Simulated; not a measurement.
**Cs2TiBr6: further runs on the relaxed cell**

One table from this session's results is given with a row withheld; the runs are named, their logs left out.

Program: an electronic-structure code. Level of theory: DFT PBE, scalar-relativistic, plane waves, PAW. These are calculated values, not measurements.

### Starting point

The structure is cubic, space group Fm-3m (No. 225). The conventional cell has a = 11.066 Å, b = 11.066 Å, c = 11.066 Å, α = 90.00°, β = 90.00°, γ = 90.00°. Around Cs (site symmetry -43m) lie 12 Br at 3.92 Å. Around Ti (site symmetry m-3m) lie 6 Br at 2.54 Å. Around Br (site symmetry 4mm) lie 1 Ti at 2.54 Å.

Coordinates:

```cif
data_structure
_symmetry_space_group_name_H-M 'P 1'
_symmetry_Int_Tables_number 1
_cell_length_a 7.8248
_cell_length_b 7.8248
_cell_length_c 7.8248
_cell_angle_alpha 60.000
_cell_angle_beta 60.000
_cell_angle_gamma 60.000
_cell_volume 338.77
loop_
_atom_site_label
_atom_site_type_symbol
_atom_site_fract_x
_atom_site_fract_y
_atom_site_fract_z
_atom_site_occupancy
Cs1 Cs 0.25000 0.25000 0.25000 1
Cs2 Cs 0.75000 0.75000 0.75000 1
Ti1 Ti 0.00000 0.00000 0.00000 1
Br1 Br 0.77082 0.22918 0.22918 1
Br2 Br 0.22918 0.77082 0.22918 1
Br3 Br 0.22918 0.77082 0.77082 1
Br4 Br 0.77082 0.22918 0.77082 1
Br5 Br 0.22918 0.22918 0.77082 1
Br6 Br 0.77082 0.77082 0.22918 1
```

It is the result of an earlier relaxation at this level (volume 37.64 Å³/atom; gap on the mesh: 1.60 eV).

The first run:

input.yaml reads:

```yaml
crystal:
  lattice:
    - [0.0, 5.5329593704, 5.5329593704]
    - [5.5329593704, 0.0, 5.5329593704]
    - [5.5329593704, 5.5329593704, 0.0]
  atoms:
    - { symbol: Cs, position: [0.25, 0.25, 0.25] }
    - { symbol: Cs, position: [0.75, 0.75, 0.75] }
    - { symbol: Ti, position: [0.0, 0.0, 0.0] }
    - { symbol: Br, position: [0.7708226708, 0.2291773292, 0.2291773292] }
    - { symbol: Br, position: [0.2291773292, 0.7708226708, 0.2291773292] }
    - { symbol: Br, position: [0.2291773292, 0.7708226708, 0.7708226708] }
    - { symbol: Br, position: [0.7708226708, 0.2291773292, 0.7708226708] }
    - { symbol: Br, position: [0.2291773292, 0.2291773292, 0.7708226708] }
    - { symbol: Br, position: [0.7708226708, 0.7708226708, 0.2291773292] }
basis:
  ecutwfc: 420
kpoints:
  mp_grid: { grid: [4, 4, 4] }
hamiltonian:
  xc: pbesol
scf:
  occupations: { method: gaussian, width: 0.02 }
output:
  forces: true
  stress: true
  eigenvalues: true
relax:
  adjacent_minimum: "off"
  f_tol: 0.005
  max_steps: 50
  cell: { stress_tol: 0.05 }
```

Started as:

```console
> dft run input.yaml --threads 4 --pin off --max-ram 10240MiB --backend cpu --events-out ev --progress --plain --runs-dir out
```

Steps of the session up to this table: The cell under PBEsol; The cell under PBE+D3(BJ); The cell under LDA; Relaxing with r2SCAN.

One of the session's tables, all rows but one given; the rest of the session is left out.

It belongs to the step «Relaxed cells side by side». 

| functional | a (Å) | b (Å) | c (Å) | volume (Å³/atom) | gap on the mesh (eV) |
| --- | --- | --- | --- | --- | --- |
| PBE | 7.825 | 7.825 | 7.825 | 37.64 | 1.60 |
| PBEsol | 7.518 | 7.518 | 7.518 | 33.39 | 1.53 |
| PBE+D3(BJ) | ? | ? | ? | ? | ? |
| LDA | 7.285 | 7.285 | 7.285 | 30.37 | 1.41 |
| r2SCAN | 7.657 | 7.657 | 7.657 | 35.27 | 1.85 |

**Question.** Estimate the row for PBE+D3(BJ).

**Answer.** a (Å): 7.567; b (Å): 7.567; c (Å): 7.567; volume (Å³/atom): 34.04; gap on the mesh (eV): 1.54. In the column «a (Å)» it lies between PBEsol (7.518) and r2SCAN (7.657).

Wall times with 9 atoms in the input, where recorded: PBE cell relaxation, 6.5 s; PBEsol cell relaxation, 10 s; PBE+D3(BJ) cell relaxation, 11 s; LDA cell relaxation, 12 s; r2SCAN cell relaxation, 21 s. They ran on 4 threads of Intel Xeon Platinum 8488C (Sapphire Rapids). This isn't a like-for-like benchmark. The hosts were shared, and the program was a development build.
